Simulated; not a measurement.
Here are 2 structures of PBi, each relaxed with r2SCAN. No spin polarisation and no zero-point or thermal terms; whether a cell exists isn't addressed.

buckled honeycomb monolayer:
```yaml
crystal:
  lattice:
    - [3.85227, 0.00000, 0.00000]
    - [-1.92614, 3.33616, 0.00000]
    - [0.00000, 0.00000, 26.58566]
  atoms:
    - { symbol: P, position: [0.33333, 0.66667, 0.31843] }
    - { symbol: Bi, position: [0.66667, 0.33333, 0.37340] }
```
The sheet repeats along a and b alone.

puckered monolayer:
```cif
data_structure
_symmetry_space_group_name_H-M 'P 1'
_symmetry_Int_Tables_number 1
_cell_length_a 4.5536
_cell_length_b 3.9989
_cell_length_c 29.7542
_cell_angle_alpha 90.000
_cell_angle_beta 90.000
_cell_angle_gamma 90.000
_cell_volume 541.81
loop_
_atom_site_label
_atom_site_type_symbol
_atom_site_fract_x
_atom_site_fract_y
_atom_site_fract_z
_atom_site_occupancy
P1 P 0.02609 0.00000 0.35573 1
Bi1 Bi 0.41397 0.50000 0.36893 1
Bi2 Bi 0.58603 0.50000 0.26963 1
P2 P 0.97391 0.00000 0.28283 1
```
Periodic in the plane only; c spans the vacuum.

Question: Which is lowest in energy with r2SCAN, and by how much?

Answer: Among these cells the lowest with r2SCAN is puckered monolayer, 108 meV an atom below the next, buckled honeycomb monolayer. Other structures, not computed here, could lie lower.

Question: Does the order change among the functionals that relaxed these cells?

Answer: Not for the lowest cell. PBEsol, LDA, PBE agree on the lowest cell. PBEsol: buckled honeycomb monolayer 147, puckered monolayer 0 meV an atom. LDA: buckled honeycomb monolayer 169, puckered monolayer 0 meV an atom.

Question: What gaps does HSE06 give on these cells?

Answer: buckled honeycomb monolayer: 2.13 i (Γ → Γ–M (0.67)); puckered monolayer: 0.47 d (Γ–X (0.82)) (eV; d direct, i indirect).

Question: What gaps does PBE give on these cells?

Answer: buckled honeycomb monolayer: 1.51 d (Γ); puckered monolayer: 0.18 d (Γ–X (0.80)) (eV; d direct, i indirect).

Spin-orbit coupling is left out; in compounds of Pb, Bi, Tl or Hg it can lower a gap by up to about 1 eV, split its edges or invert the bands.

Where an edge lies off the special points, it is a point of the mesh or the k point where a search put PBE's edge or least direct gap, reused for the other functionals, whose own edges may lie a little apart.

The meshes of the hybrids are coarse, so their gaps aren't converged to the digits shown.

Run times: 16 timed runs behind this (inputs of 2 to 4 atoms) took 6.3 s to 1.8 min of wall time each (median 20 s), on 2 threads of AMD EPYC 7R13 (Zen 3), plus one NVIDIA H100 GPU for 12 of the runs. Of these: PBE band structure (2 runs), 6.3 to 15 s each on 2 threads; LDA relaxation (2 runs), 12 to 18 s each on one NVIDIA H100 GPU, with 2 threads; PBEsol relaxation (2 runs), 9.6 to 23 s each on one NVIDIA H100 GPU, with 2 threads; PBE relaxation (2 runs), 7.3 to 77 s each on one NVIDIA H100 GPU, with 2 threads; HSE06 single point (2 runs), 22 to 88 s each on one NVIDIA H100 GPU, with 2 threads; r2SCAN relaxation (2 runs), 11 s to 1.8 min each on one NVIDIA H100 GPU, with 2 threads. This isn't a like-for-like benchmark. The hosts were shared, and the program was a development build.
